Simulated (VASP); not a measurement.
**SnGe in VASP 6.6.1, relaxation**

INCAR

```
IBRION = 2
ISMEAR = -1
EDIFFG = -5E-3
NBANDS = 26
ISIF = 3
SIGMA = 0.02
LWAVE = .FALSE.
GGA = CA
NELM = 95
PREC = Medium
LREAL = .FALSE.
EDIFF = 1E-7
NSW = 40
ENCUT = 600
LASPH = .TRUE.
LCHARG = .FALSE.
```

KPOINTS

```
KPOINTS created by Atomic Simulation Environment
0
Gamma
6 6 6
0 0 0
```

POSCAR

```
Sn Ge
 1.0000000000000000
     0.0000000000000000    3.1091231586591657    3.1091231586591657
     3.1091231586591657    0.0000000000000000    3.1091231586591657
     3.1091231586591657    3.1091231586591657    0.0000000000000000
 Sn  Ge
   1   1
Cartesian
  0.0000000000000000  0.0000000000000000 -0.0000000000000000
  1.5545615793295828  1.5545615793295828  1.5545615793295828
```

The recommended LDA PAW datasets give the neutral cell 28 valence electrons.

Command

```
mpirun -np 1 vasp_std
```

Problem. How does this run end, and what does it give?

Solution. It converged. Results: relaxed cell vector lengths 4.288, 4.288, 4.288 Å; relaxed cell volume 55.75 Å³.

OSZICAR

```
N       E                     dE             d eps       ncg     rms          rms(c)
DAV:   1     0.233265588551E+03    0.23327E+03   -0.14209E+04  1000   0.237E+03
DAV:   2     0.301014090204E+02   -0.20316E+03   -0.19416E+03   864   0.567E+02
DAV:   3    -0.795424303532E+01   -0.38056E+02   -0.37729E+02   966   0.143E+02
DAV:   4    -0.963484887497E+01   -0.16806E+01   -0.16792E+01   974   0.328E+01
DAV:   5    -0.967637856238E+01   -0.41530E-01   -0.41526E-01  1142   0.536E+00    0.308E+00
DAV:   6    -0.955592685935E+01    0.12045E+00   -0.83033E-02  1146   0.254E+00    0.176E+00
DAV:   7    -0.951231634904E+01    0.43611E-01   -0.62136E-02   970   0.177E+00    0.284E-01
DAV:   8    -0.951139111644E+01    0.92523E-03   -0.87859E-03   968   0.906E-01    0.944E-02
DAV:   9    -0.951153551619E+01   -0.14440E-03   -0.72626E-04   982   0.201E-01    0.437E-02
DAV:  10    -0.951154983009E+01   -0.14314E-04   -0.55702E-05  1162   0.819E-02    0.831E-03
...
DAV:   5    -0.956462980793E+01    0.48242E-06   -0.80260E-07  1082   0.881E-03    0.235E-03
DAV:   6    -0.956462979701E+01    0.10925E-07   -0.63146E-08   498   0.301E-03
   6 F= -.95646298E+01 E0= -.95643557E+01  d E =-.334348E-04
       N       E                     dE             d eps       ncg     rms          rms(c)
DAV:   1    -0.956464433697E+01   -0.14529E-04   -0.21550E-04  1024   0.219E-01    0.218E-02
DAV:   2    -0.956463250545E+01    0.11832E-04   -0.14946E-05  1116   0.612E-02    0.104E-02
DAV:   3    -0.956462930515E+01    0.32003E-05   -0.58776E-06  1128   0.335E-02    0.228E-03
DAV:   4    -0.956462909010E+01    0.21505E-06   -0.45431E-07   980   0.866E-03    0.804E-04
DAV:   5    -0.956462907633E+01    0.13768E-07   -0.15983E-08   430   0.141E-03
   7 F= -.95646291E+01 E0= -.95643553E+01  d E =-.327141E-04
```

```json
{"ionic step": "1", "ΔE (meV/atom)": "0.0", "volume (Å³)": "60.11", "largest force (eV/Å)": "0.000", "pressure (GPa)": "-3.62", "electronic steps": "13"}
{"ionic step": "2", "ΔE (meV/atom)": "-23.6", "volume (Å³)": "54.40", "largest force (eV/Å)": "0.000", "pressure (GPa)": "1.43", "electronic steps": "9"}
{"ionic step": "3", "ΔE (meV/atom)": "-26.5", "volume (Å³)": "55.72", "largest force (eV/Å)": "0.000", "pressure (GPa)": "-0.04", "electronic steps": "8"}
{"ionic step": "4", "ΔE (meV/atom)": "-26.5", "volume (Å³)": "55.64", "largest force (eV/Å)": "0.000", "pressure (GPa)": "0.14", "electronic steps": "6"}
{"ionic step": "5", "ΔE (meV/atom)": "-26.5", "volume (Å³)": "55.82", "largest force (eV/Å)": "0.000", "pressure (GPa)": "-0.16", "electronic steps": "6"}
{"ionic step": "6", "ΔE (meV/atom)": "-26.5", "volume (Å³)": "55.74", "largest force (eV/Å)": "0.000", "pressure (GPa)": "0.03", "electronic steps": "6"}
{"ionic step": "7", "ΔE (meV/atom)": "-26.5", "volume (Å³)": "55.75", "largest force (eV/Å)": "0.000", "pressure (GPa)": "-0.02", "electronic steps": "5"}
```

On sound settings the LDA relaxation ends at 55.75 Å³.

Time and hardware: the VASP run behind this (2 atoms in its input) took 30 s on one MPI rank of Intel Xeon 6975P-C. The host was shared, so the time is rough.
